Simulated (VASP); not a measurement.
# WC (Cmmm) in VASP: settings compared

The runs below take WC through relaxation of cell and atoms, relaxation of the atoms, with PBE, PBEsol, r2SCAN+D4.

Program: VASP 6.6.1. These are calculated values, not measurements. Logs are shortened: lines on timing, memory, paths and dates and some standing lists are left out, and cuts for length are marked.

### 1 The crystal as given

Symmetry: Cmmm, No. 65, orthorhombic system. Conventional cell: a = 3.281 Å, b = 4.236 Å, c = 4.309 Å, α = 90.00°, β = 90.00°, γ = 90.00°. Around W (site symmetry mmm) lie 4 W at 2.68 Å and 8 C at 2.71 to 3.02 Å. C (site symmetry mmm) is surrounded by 4 C at 2.68 Å and 8 W at 2.71 to 3.02 Å.

The cell was built by a generator and needn't be a form met in nature.

### 2 Relaxation of cell and atoms, PBE

Contents of INCAR:

```
ALGO = Normal
EDIFF = 1E-7
EDIFFG = -0.01
ENCUT = 600
GGA = PE
IBRION = 2
ISIF = 3
ISMEAR = 0
LASPH = T
LCHARG = F
LREAL = F
LWAVE = F
NELM = 60
NSW = 60
PREC = Accurate
SIGMA = 0.05
```

Contents of KPOINTS:

```
k-points
0
Gamma
  10 10 6
```

Contents of POSCAR:

```
WC
1.0
    1.6403461100     -2.1180379000      0.0000000000
    1.6403461100      2.1180379000      0.0000000000
    0.0000000000      0.0000000000      4.3094211000
W C
1 1
Direct
    0.5000000000      0.5000000000      0.5000000000
    0.0000000000      0.0000000000      0.0000000000
```

Potentials or basis: VASP PAW PBE potentials, release 64 (W_sv, C).

On the command line:

```console
cat potpaw_PBE.64/W_sv/POTCAR potpaw_PBE.64/C/POTCAR > POTCAR
mpirun -np 1 vasp_std > vasp.out
```

OUTCAR:

```text
EDIFF = 1E-7
   EDIFFG = -0.01
   ENCUT = 600
   GGA = PE
   IBRION = 2
   ISIF = 3
   ISMEAR = 0
   LASPH = T
   LREAL = F
   NELM = 60
   NSW = 60
   PREC = Accurate

 ion  position               nearest neighbor table
   1  0.500  0.500  0.500-   2 2.71   2 2.71   2 2.71   2 2.71
   2  0.000  0.000  0.000-   1 2.71   1 2.71   1 2.71   1 2.71

  LATTYP: Found a base centered orthorhombic cell.
 ALAT       =     3.2806922200
 B/A-ratio  =     1.2912140231
 C/A-ratio  =     1.3135706769

  Lattice vectors:

 A1 = (   1.6403461100,  -2.1180379000,   0.0000000000)
 A2 = (   1.6403461100,   2.1180379000,   0.0000000000)
 A3 = (   0.0000000000,   0.0000000000,   4.3094211000)

Analysis of symmetry for initial positions (statically):
=====================================================================
 Subroutine PRICEL returns:
 Original cell was already a primitive cell.

 Routine SETGRP: Setting up the symmetry group for a
 base centered orthorhombic supercell.

 Subroutine GETGRP returns: Found  8 space group operations
 (whereof  8 operations were pure point group operations)
 out of a pool of  8 trial point group operations.

The static configuration has the point symmetry D_2h.

Analysis of symmetry for dynamics (positions and initial velocities):
=====================================================================
 Subroutine PRICEL returns:
 Original cell was already a primitive cell.

 Routine SETGRP: Setting up the symmetry group for a
 base centered orthorhombic supercell.

 Subroutine GETGRP returns: Found  8 space group operations
 (whereof  8 operations were pure point group operations)
 out of a pool of  8 trial point group operations.

The dynamic configuration has the point symmetry D_2h.

 Subroutine INISYM returns: Found  8 space group operations
 (whereof  8 operations are pure point group operations),
 and found     1 'primitive' translations

----------------------------------------------------------------------------------------

                                     Primitive cell

  volume of cell :      29.9446

  direct lattice vectors                    reciprocal lattice vectors
     1.640346110 -2.118037900  0.000000000     0.304813720 -0.236067542  0.000000000
     1.640346110  2.118037900  0.000000000     0.304813720  0.236067542  0.000000000
     0.000000000  0.000000000  4.309421100     0.000000000  0.000000000  0.232049729

  length of vectors
     2.678958735  2.678958735  4.309421100     0.385537661  0.385537661  0.232049729

  position of ions in fractional coordinates (direct lattice)
     0.500000000  0.500000000  0.500000000
     0.000000000  0.000000000  0.000000000

  ion indices of the primitive-cell ions
   primitive index   ion index
                 1           1
                 2           2

----------------------------------------------------------------------------------------

 KPOINTS: k-points

Automatic generation of k-mesh.
 Grid dimensions read from file:
 generate k-points for:   10   10    6

 Generating k-lattice:

  Cartesian coordinates                     Fractional coordinates (reciprocal lattice)
     0.030481372 -0.023606754  0.000000000     0.100000000  0.000000000  0.000000000
     0.030481372  0.023606754  0.000000000     0.000000000  0.100000000  0.000000000
     0.000000000  0.000000000  0.038674955     0.000000000  0.000000000  0.166666667

  Length of vectors
     0.038553766  0.038553766  0.038674955

  Shift w.r.t. Gamma in fractional coordinates (k-lattice)
     0.000000000  0.000000000  0.000000000

 Subroutine IBZKPT returns following result:
 ===========================================

 Found    124 irreducible k-points:

 Following reciprocal coordinates:
            Coordinates               Weight
  0.000000  0.000000  0.000000      1.000000
  0.100000  0.000000  0.000000      4.000000
  0.200000  0.000000  0.000000      4.000000
  0.300000  0.000000  0.000000      4.000000
  0.400000  0.000000  0.000000      4.000000
  0.500000  0.000000  0.000000      2.000000
[... 16 lines left out ...]
  0.300000  0.300000  0.000000      2.000000
  0.400000  0.300000  0.000000      4.000000
 [... further k-points ...]
   k-points           NKPTS =    124   k-points in BZ     NKDIM =    124   number of bands    NBANDS=     13
   number of dos      NEDOS =    301   number of ions     NIONS =      2
   total plane-waves  NPLWV =  20736
   dimension x,y,z NGX =    24 NGY =   24 NGZ =   36
   dimension x,y,z NGXF=    48 NGYF=   48 NGZF=   72
   ions per type =               1   1
   NGX,Y,Z   is equivalent  to a cutoff of  14.89, 14.89, 13.89 a.u.
   NGXF,Y,Z  is equivalent  to a cutoff of  29.79, 29.79, 27.78 a.u.
 SYSTEM =  unknown system
   PREC   = accura    normal or accurate (medium, high low for compatibility)
   ISTART =      0    job   : 0-new  1-cont  2-samecut
   ICHARG =      2    charge: 1-file 2-atom 10-const
   ISPIN  =      1    spin polarized calculation?
[... 62 lines left out ...]
  --------------------------------------------------------------------------------------
  -------------------------------------------------------------------------------------
  Total       -6.5339222     -0.3965316    -10.9969764      0.0000000      0.0000000      0.0000000
  in kB     -349.5959511    -21.2163278   -588.3905994      0.0000000      0.0000000      0.0000000
  external PRESSURE =    -319.7342928 kB  Pullay stress =       0.0000000 kB
[... 89 lines left out ...]
  FREE ENERGIE OF THE ION-ELECTRON SYSTEM (eV)
  ---------------------------------------------------
  free  energy   TOTEN  =       -19.2458816620 eV

  energy  without entropy=      -19.2433934860  energy(sigma->0) =      -19.24463757

 E-fermi :  10.0173     XC(G=0): -13.0355

 val. band max:       10.0172517232   @ k =   0.2000   0.1000   0.5000
 cond. band min:      10.0340412720   @ k =  -0.2000   0.1000   0.3333
 fundamental gap:      0.0167895488
 Fermi energy:        10.0173331198

 k-point     1 :       0.0000    0.0000    0.0000
  band No.  band energies     occupation
      1     -64.5449      2.00000
      2     -28.6966      2.00000
      3     -28.5896      2.00000
      4     -28.4116      2.00000
      5      -4.4044      2.00000
      6       5.4310      2.00000
      7       7.5445      2.00000
      8       8.9925      2.00000
      9       9.0013      2.00000
     10      10.0460      0.41766
     11      10.3254      0.00000
     12      11.3729      0.00000
     13      12.4401      0.00000
[... 353 lines left out ...]
 k-point    24 :       0.4000    0.3000    0.0000
  band No.  band energies     occupation
      1     -64.5059      2.00000
      2     -29.0003      2.00000
      3     -28.7597      2.00000
      4     -28.6097      2.00000
      5      -1.0304      2.00000
      6       3.6062      2.00000
      7       4.3788      2.00000
      8       5.3686      2.00000
      9      10.2601      0.00000
     10      10.3682      0.00000
     11      12.5736      0.00000
     12      13.5775      0.00000
     13      17.7774      0.00000

 [... further k-points ...]

[... ionic steps 4 to 22 ...]

--------------------------------------- Ionic step       23  -------------------------------------------

 number of electron      18.0000001 magnetization

------------------------ aborting loop because EDIFF is reached ----------------------------------------

  FORCE on cell =-STRESS in cart. coord.  units (eV):
  Direction    XX          YY          ZZ          XY          YZ          ZX
  --------------------------------------------------------------------------------------
  -------------------------------------------------------------------------------------
  Total        0.0393489     -0.0077485     -0.0322524      0.0000000      0.0000000      0.0000000
  in kB        2.6725974     -0.5262822     -2.1905956      0.0000000      0.0000000      0.0000000
  external PRESSURE =      -0.0147601 kB  Pullay stress =       0.0000000 kB
[... 57 lines left out ...]
  energy  without entropy=      -20.6538323929  energy(sigma->0) =      -20.65484926

--------------------------------------- Ionic step       25  -------------------------------------------

 number of electron      18.0000001 magnetization

 Free energy of the ion-electron system (eV)
  ---------------------------------------------------
  ext. energy  EPLUGINS =         0.00000000
  ---------------------------------------------------
  free energy    TOTEN  =       -20.65588255 eV

  energy without entropy =      -20.65383086  energy(sigma->0) =      -20.65485671

 E-fermi :   9.9794     XC(G=0): -13.0250

 val. band max:        9.9732223119   @ k =   0.3000   0.2000   0.0000
 cond. band min:       9.9926014186   @ k =   0.2000   0.1000   0.3333
 fundamental gap:      0.0193791067
 Fermi energy:         9.9794322099

 k-point     1 :       0.0000    0.0000    0.0000
  band No.  band energies     occupation
      1     -64.5714      2.00000
      2     -28.7355      2.00000
      3     -28.6024      2.00000
      4     -28.4358      2.00000
      5      -4.4176      2.00000
      6       5.3776      2.00000
      7       7.4893      2.00000
      8       8.8962      2.00000
      9       9.0789      2.00000
     10      10.0938      0.00122
     11      10.3287      0.00000
     12      11.3517      0.00000
     13      12.3728      0.00000
[... 353 lines left out ...]
 k-point    24 :       0.4000    0.3000    0.0000
  band No.  band energies     occupation
      1     -64.5310      2.00000
      2     -29.0310      2.00000
      3     -28.7843      2.00000
      4     -28.6453      2.00000
      5      -1.0306      2.00000
      6       3.6284      2.00000
      7       4.3718      2.00000
      8       5.2478      2.00000
      9      10.1717      0.00000
     10      10.3791      0.00000
     11      12.5686      0.00000
     12      13.5624      0.00000
     13      17.8111      0.00000

 [... further k-points ...]

------------------------ aborting loop because EDIFF is reached ----------------------------------------

  FORCE on cell =-STRESS in cart. coord.  units (eV):
  Direction    XX          YY          ZZ          XY          YZ          ZX
  --------------------------------------------------------------------------------------
  -------------------------------------------------------------------------------------
  Total        0.0020056     -0.0054413     -0.0152912      0.0000000      0.0000000      0.0000000
  in kB        0.1362314     -0.3695980     -1.0386453      0.0000000      0.0000000      0.0000000
  external PRESSURE =      -0.4240040 kB  Pullay stress =       0.0000000 kB
[... 17 lines left out ...]
  FREE ENERGIE OF THE ION-ELECTRON SYSTEM (eV)
  ---------------------------------------------------
  free  energy   TOTEN  =       -20.6558825530 eV

  energy  without entropy=      -20.6538308598  energy(sigma->0) =      -20.65485671

 reached required accuracy - stopping structural energy minimisation
```

Run time: 15 min. Hardware: 1 thread of AMD EPYC 7R43 (Zen 3), shared host; peak memory 0.2 GiB.

What came out:

| Item | Value |
| --- | --- |
| Free energy | -20.6559 eV |
| Relaxed volume | 11.79 Å³/atom |
| Relaxed cell | a = 3.032 Å, b = 3.032 Å, c = 3.019 Å, α = 90.00°, β = 90.00°, γ = 121.81° |
| Space group after relaxing (to 0.05 Å) | Cmmm (No. 65) |
| Energy gained by relaxing | 1977.4 meV/atom |
| Ionic steps | 25 |
| Pressure after relaxing | 0.0 GPa |
| Band gap on the k mesh | none (metal or under the smearing width) |

Step by step:
```csv
step,energy change (eV),largest force (eV/Å),pressure (GPa),volume (Å³)
1,0.0000,0.0000,-31.97,29.94
2,-2.2388,0.0000,89.76,18.36
3,-2.5448,0.0000,32.10,20.41
4,-2.8944,0.0000,95.15,18.79
5,-3.2474,0.0000,58.04,19.51
6,-3.8274,0.0000,-15.41,23.96
7,-3.8772,0.0000,-3.20,22.80
8,-3.8772,0.0000,-4.01,22.87
9,-3.9239,0.0000,0.14,22.91
10,-3.9255,0.0000,9.27,22.93
11,-3.9373,0.0000,4.95,22.93
12,-3.9528,0.0000,-0.07,23.55
13,-3.9533,0.0000,-0.96,23.68
14,-3.9533,0.0000,-1.14,23.70
15,-3.9545,0.0000,0.55,23.63
16,-3.9545,0.0000,0.41,23.63
17,-3.9547,0.0000,-0.26,23.67
18,-3.9547,0.0000,-0.15,23.67
19,-3.9547,0.0000,-0.04,23.65
20,-3.9547,0.0000,0.21,23.61
21,-3.9547,0.0000,0.17,23.61
22,-3.9548,0.0000,0.12,23.60
23,-3.9548,0.0000,0.00,23.59
24,-3.9548,0.0000,-0.01,23.59
25,-3.9548,0.0000,-0.04,23.59
```

Final structure:
```
W C
1.0
     1.47448   -2.64968    0.00000
     1.47448    2.64968    0.00000
     0.00000    0.00000    3.01873
W C
1 1
Direct
  0.50000 0.50000 0.50000
  0.00000 0.00000 0.00000
```

Caveat: the volume moved by over 15 % at a fixed basis, so the end points are rough. Spin-orbit coupling is left out, which matters for the levels of W.

### 3 Relaxation of the atoms, PBEsol

Contents of INCAR:

```
SYSTEM = WC
  PREC = Accurate
  ENCUT = 520
  EDIFF = 1E-6
  ISMEAR = 0
  SIGMA = 0.05
  LREAL = .FALSE.
  LASPH = .TRUE.
  NELM = 60
  ALGO = Normal
  ISIF = 2
  LWAVE = .FALSE.
  LCHARG = .FALSE.
  GGA = PS
  IBRION = 2
  NSW = 60
  EDIFFG = -0.01
```

Contents of KPOINTS:

```
Automatic mesh
0
G
  10 10 6
  0 0 0
```

POSCAR is that of step 2.

Potentials or basis: VASP PAW PBE potentials, release 64 (W_sv, C).

On the command line:

```console
cat potpaw_PBE.64/W_sv/POTCAR potpaw_PBE.64/C/POTCAR > POTCAR
mpirun -np 1 vasp_std > vasp.out
```

Run time: 36 s. Hardware: 1 thread of AMD EPYC 7R43 (Zen 3), shared host; peak memory 0.14 GiB.

Results (log left out):

* Free energy: -17.7959 eV
* Pressure after relaxing: -37.6 GPa
* Band gap on the k mesh: none (metal or under the smearing width)

Stress tensor (GPa, compression positive):
```
-40.80   0.00   0.00
  0.00  -8.51   0.00
  0.00   0.00 -63.37
```

Final structure:
```yaml
crystal:
  lattice:
    - [1.64035, -2.11804, 0.00000]
    - [1.64035, 2.11804, 0.00000]
    - [0.00000, 0.00000, 4.30942]
  atoms:
    - { symbol: W, position: [0.50000, 0.50000, 0.50000] }
    - { symbol: C, position: [0.00000, 0.00000, 0.00000] }
```

Levels at points of the mesh, in eV from the Fermi level:
```tsv
k point	band 6	band 7	band 8	band 9	band 10	band 11	band 12	band 13
(0.00, 0.00, 0.00)	-5.60	-3.40	-3.22	1.80	2.10	2.11	2.66	2.71
(0.50, 0.00, 0.00)	-5.88	-4.83	-3.71	1.85	1.88	2.60	3.50	4.36
(0.50, 0.50, 0.00)	-3.73	-3.34	-2.64	-0.89	-0.76	-0.18	0.97	6.10
(0.00, 0.00, 0.50)	-7.98	-3.37	-2.68	0.21	2.04	2.58	3.69	4.44
(0.50, 0.00, 0.50)	-4.49	-3.98	-2.49	-0.66	0.18	2.20	2.35	2.65
(0.50, 0.50, 0.50)	-5.70	-5.06	-2.89	0.21	1.07	2.67	3.65	4.12
```

Caveat: the relaxation stopped at its first step, so nothing moved; the pressure on the cell as given is tens of GPa; the PAW data sets were made with another functional, which shifts forces and pressure a little. The run has no spin-orbit coupling, so splittings on W are missing.

### 4 Relaxation of the atoms, r2SCAN+D4 (volume scaled by 1.08)

Contents of INCAR:

```
SYSTEM = WC
PREC = Accurate ; ENCUT = 520
EDIFF = 1E-6 ; ISMEAR = 0
SIGMA = 0.01 ; LREAL = .FALSE.
LASPH = .TRUE. ; NELM = 60
ALGO = Normal ; ISIF = 2
LWAVE = .FALSE. ; LCHARG = .FALSE.
METAGGA = R2SCAN ; LMIXTAU = .TRUE.
IVDW = 13 ; VDW_S6 = 1.0
VDW_S8 = 0.6018749 ; VDW_A1 = 0.51559235
VDW_A2 = 5.77342911 ; IBRION = 2
NSW = 40 ; EDIFFG = -0.01
```

KPOINTS is that of step 3.

Contents of POSCAR:

```
WC
1.0
    1.6829714354     -2.1730763179      0.0000000000
    1.6829714354      2.1730763179      0.0000000000
    0.0000000000      0.0000000000      4.4214038551
W C
1 1
Selective dynamics
Direct
    0.5000000000      0.5000000000      0.5000000000  F F F
    0.0000000000      0.0000000000      0.0000000000  T T T
```

On the command line:

```console
cat potpaw_PBE.64/W_sv/POTCAR potpaw_PBE.64/C/POTCAR > POTCAR
mpirun -np 1 vasp_std > vasp.out
```

Run time: 3.6 min. Hardware: 1 thread of AMD EPYC 7R43 (Zen 3), shared host; peak memory 0.15 GiB.

Results (log left out):

```yaml
Free_energy: -55.2472 eV
Pressure_after_relaxing: -40.6 GPa
Band_gap_on_the_k_mesh: none (metal or under the smearing width)
Dispersion_energy_per_atom: -0.156 eV
```

Stress tensor (GPa, compression positive):
```
-45.30   0.00   0.00
  0.00 -17.00   0.00
  0.00   0.00 -59.54
```

Final structure:
```yaml
crystal:
  lattice:
    - [1.68297, -2.17308, 0.00000]
    - [1.68297, 2.17308, 0.00000]
    - [0.00000, 0.00000, 4.42140]
  atoms:
    - { symbol: W, position: [0.50000, 0.50000, 0.50000] }
    - { symbol: C, position: [0.00000, 0.00000, 0.00000] }
```

Levels at points of the mesh, in eV from the Fermi level:
```
           k point  band 7  band 8  band 9  band 10  band 11  band 12
(0.00, 0.00, 0.00)   -3.34   -3.15    1.79     1.89     2.06     2.56
(0.50, 0.00, 0.00)   -4.52   -3.54    1.85     1.86     2.61     3.17
(0.50, 0.50, 0.00)   -3.07   -2.33   -0.84    -0.58    -0.08     1.05
(0.00, 0.00, 0.50)   -3.32   -2.51    0.26     2.08     2.57     3.66
(0.50, 0.00, 0.50)   -3.71   -2.51   -0.70     0.33     2.20     2.30
(0.50, 0.50, 0.50)   -4.67   -2.69    0.28     1.15     2.60     3.56
```

Caveat: the relaxation stopped at its first step, so nothing moved; the PAW data sets were made with another functional, which shifts forces and pressure a little; pairwise dispersion overbinds metals, which lowers pressure and volume. The run has no spin-orbit coupling, so splittings on W are missing.

### 5 Overview

| task | level | cell | cutoff (eV) | smearing | atoms held fixed (from 0) | gap on the mesh (eV) | pressure (GPa) |
| --- | --- | --- | --- | --- | --- | --- | --- |
| relaxation of cell and atoms | PBE | relaxed | 600 | gaussian 0.05 eV | - | none | 0.0 |
| relaxation of the atoms | PBEsol | atoms relaxed | 520 | gaussian 0.05 eV | - | none | -37.6 |
| relaxation of the atoms | r2SCAN+D4 | atoms relaxed from: volume scaled by 1.08 | 520 | gaussian 0.01 eV | [0] | none | -40.6 |

Alike in all rows: potentials or basis VASP PAW PBE potentials, release 64 (W_sv, C); no spin polarisation; k mesh 10 × 10 × 6.

Caveats: the relaxation stopped at its first step, so nothing moved (some runs); the PAW data sets were made with another functional, which shifts forces and pressure a little (some runs); the volume moved by over 15 % at a fixed basis, so the end points are rough (some runs); the pressure on the cell as given is tens of GPa (some runs); pairwise dispersion overbinds metals, which lowers pressure and volume (some runs).

Total energies depend on the potentials used, so only differences within one code and one set of settings carry meaning.
